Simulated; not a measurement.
All numbers below come from an electronic-structure code, DFT PBE, scalar-relativistic, plane waves, PAW. All cells share a 420 eV cutoff and Γ-centred k meshes spaced about 0.3 Å⁻¹ or finer (0.25 for metals, 2π included). These runs have no spin polarisation.

A search over trial structures of Nb₂MoN₃ gave this relaxed cell.

```cif
data_structure
_symmetry_space_group_name_H-M 'P-62m'
_symmetry_Int_Tables_number 189
_cell_length_a 5.0835
_cell_length_b 5.0835
_cell_length_c 2.8622
_cell_angle_alpha 90.000
_cell_angle_beta 90.000
_cell_angle_gamma 120.000
_cell_volume 64.06
loop_
_atom_site_label
_atom_site_type_symbol
_atom_site_symmetry_multiplicity
_atom_site_Wyckoff_symbol
_atom_site_fract_x
_atom_site_fract_y
_atom_site_fract_z
_atom_site_occupancy
Nb1 Nb 2 c 0.33333 0.66667 0.00000 1
Mo1 Mo 1 a 0.00000 0.00000 0.00000 1
N1 N 3 g 0.33241 0.00000 0.50000 1
```

Question: Is this structure dynamically stable?

Answer: As far as tested, yes. The phonons on a 2×2×4 q mesh of the computed 6-atom cell show no imaginary mode. (Phonon run: 6×6×12 k mesh, Gaussian smearing of 0.10 eV.) After random moves of the atoms it relaxes back. The optical modes at Γ run from 230 to 560 cm⁻¹, and the highest mode on the mesh lies at 582 cm⁻¹. Nb is surrounded by 6 N at 2.22 Å, 5 Nb at 2.86–2.93 Å and 3 Mo at 2.93 Å; Mo is surrounded by 6 N at 2.21 Å, 2 Mo at 2.86 Å and 6 Nb at 2.93 Å; N is surrounded by 2 Mo at 2.21 Å and 4 Nb at 2.22 Å.

Phonons of metals hang on the k mesh and the smearing.

Wall time of the runs, where recorded: PBE cell relaxation (6 atoms), 29 s on one thread; PBE phonon run, 7.2 min on 3 threads. They ran on Intel Xeon Platinum 8488C (Sapphire Rapids). Launch command of the longer: `dft run input.yaml --threads 3 --pin off --max-ram 7680MiB --backend cpu --events-out ev --progress --plain --runs-dir out`. The times give a sense of scale, and aren't a controlled comparison. The hosts were shared, so the times are rough. The program was a development build.
